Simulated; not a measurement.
InGaN2, ordered on the zincblende lattice (R3m) with 4 atoms a cell, relaxed with r2SCAN, was run in a PAW code under altered settings. All numbers are computed, without spin polarisation but where a row says otherwise.

```yaml
crystal:
  lattice:
    - [1.67714, 0.96830, 5.52353]
    - [-1.67714, 0.96830, 5.52353]
    - [0.00000, -1.93660, 5.52353]
  atoms:
    - { symbol: Ga, position: [0.99897, 0.99897, 0.99897] }
    - { symbol: In, position: [0.49947, 0.49947, 0.49947] }
    - { symbol: N, position: [0.36841, 0.36841, 0.36841] }
    - { symbol: N, position: [0.88315, 0.88315, 0.88315] }
```

The base run's other keys:
```yaml
kpoints:
  mp_grid: { grid: [4, 4, 4] }
hamiltonian:
  xc: hse06
scf:
  occupations: { method: fixed }
  n_extra_bands: 5
```

It takes 17 iterations with 1075 plane waves at 420 eV and 13 k points, and leaves a mean stress of -0.92 GPa. The gap over this mesh is 1.274 eV. It ran on 4 threads of Arm Neoverse N1 (shared host).

Outcomes, with energy and stress as changes against the base:
```
                                    setting    outcome  ΔF (meV/atom)  Δ mean stress (GPa)  gap on the mesh (eV)  iterations  wall time
                    hamiltonian.xc: lc_wpbe  converged              –                 -5.7                 6.445          22       36 s
PBE hybrid, exx coeff 0.1, omega 0.2078 1/Å  converged              –                 +3.3                 0.615          17       25 s
                    basis.ecutrho_ratio: 12  converged            0.0                  0.0                 1.274          18       32 s
```
A dash marks a value that wasn't obtained or can't be compared. Stress is positive in compression. The base took 27 s.

- hamiltonian.xc: lc_wpbe. The mean stress moves by -5.7 GPa and the gap on the mesh by +5.170 eV (to 6.445). It's another functional on the same cell, so totals aren't comparable.
- PBE hybrid, exx coeff 0.1, omega 0.2078 1/Å. That is 10 % exact exchange, screened with ω = 0.2078 1/Å, against HSE06's 25 % screened at 0.208 1/Å. The mean stress moves by +3.3 GPa and the gap on the mesh by -0.660 eV (to 0.615). Totals of different functionals aren't comparable.

Within 1 meV an atom, 0.1 GPa and 0.005 eV of the base stay: basis.ecutrho_ratio: 12.

Spin-orbit coupling is left out, which matters wherever the heavy atoms make up the band edges.

The program warns that its thresholds are loose for a hybrid's stress.

The meshes of the hybrids are coarse, so their gaps aren't converged to the digits shown.
